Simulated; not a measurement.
Na2BrF, ordered on the rocksalt lattice (R-3m) with 4 atoms a cell, relaxed with r2SCAN, was run under altered settings. All numbers are computed, without spin polarisation but where a row says otherwise.

```
CELL_PARAMETERS angstrom
1.87987 1.08534 6.12773
-1.87987 1.08534 6.12773
0.00000 -2.17069 6.12773
ATOMIC_POSITIONS crystal
F 0.00000 0.00000 0.00000
Br 0.50000 0.50000 0.50000
Na 0.26734 0.26734 0.26734
Na 0.73266 0.73266 0.73266
```

The base run's other keys:
```yaml
kpoints:
  mp_grid: { grid: [4, 4, 4] }
hamiltonian:
  xc: hse06
scf:
  occupations: { method: fixed }
  n_extra_bands: 5
```

It takes 13 iterations with 1479 plane waves at 420 eV and 13 k points, and leaves a mean stress of +0.75 GPa. The gap over this mesh is 4.421 eV. It ran on 4 threads of Arm Neoverse N1, on a shared host.

Outcomes, with energy and stress as changes against the base:
```tsv
setting	outcome	ΔF (meV/atom)	Δ mean stress (GPa)	gap on the mesh (eV)	iterations	wall time
PBE hybrid, exx coeff 0.4, unscreened	converged	–	-0.6	6.368	16	19 s
scf.exx.ecutfock_ratio: 2	converged	+0.5	0.0	4.421	12	16 s
PBE hybrid, exx coeff 1.5, omega 0.3 1/Å	refused	–	–	–	–	0.03 s
kpoints.mp_grid.grid: [3, 3, 3]	converged	+9.0	+0.2	4.419	12	8.2 s
```
A dash marks a value that wasn't obtained or can't be compared. Stress is positive in compression. The base took 18 s.

- PBE hybrid, exx coeff 0.4, unscreened. That is 40 % exact exchange, at all ranges, against HSE06's 25 % screened at 0.208 1/Å. The mean stress moves by -0.6 GPa and the gap on the mesh by +1.946 eV (to 6.368). Totals of different functionals aren't comparable.
- PBE hybrid, exx coeff 1.5, omega 0.3 1/Å. The input is refused before any iteration. Error: invalid value for `hamiltonian.xc.exx.coeff`: must be finite and in (0, 1]; got 1.5
- kpoints.mp_grid.grid: [3, 3, 3]. The free energy moves by +9.0 meV an atom, the mean stress by +0.2 GPa and the gap on the mesh by -0.003 eV (to 4.419). The mesh is too coarse.

Within 1 meV an atom, 0.1 GPa and 0.005 eV of the base stay: scf.exx.ecutfock_ratio: 2.

Spin-orbit coupling is left out.

The program warns that its thresholds are loose for a hybrid's stress.

The meshes of the hybrids are coarse, so their gaps aren't converged to the digits shown.
